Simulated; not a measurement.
The calculation used an electronic-structure code, DFT PBE, scalar-relativistic, plane waves, PAW. Settings: cutoff 420 eV, Γ-centred meshes spaced at most about 0.3 Å⁻¹, and about 0.25 Å⁻¹ or finer for metals (2π included), Gaussian smearing. No spin polarisation.

Formation energies are uncorrected and refer to the elements' standard structures at the same level.

These are static total energies at zero pressure. No dispersion correction is applied, so the spacing and binding between layers, chains or molecules are poorly described (BeAs Pmmn, BeAs3 P6_3/mmc). In Be3As P6/mmm, Be2As R-3m, Be2As3 R-3m an odd number of electrons in the primitive cell allows no gap without spin; a larger cell or a magnetic state could open one. The reference form of As is held partly by dispersion forces, which this level lacks.

Other known phases may be missing, and cells that fell apart into unbonded atoms are left out.

Problem. Which compounds of Be and As are stable? The compositions tried were Be3As, Be2As, Be3As2, BeAs, Be2As3, BeAs2, BeAs3.

Solution. Stable among them, with formation energies: Be3As2 (C2, -0.07 eV/atom). Nearest above the hull: BeAs (79 meV/atom above the hull); BeAs3 (231 meV/atom above the hull); Be2As3 (260 meV/atom above the hull).

Some candidate types were left out of the draw beforehand, so a known form may be missing.
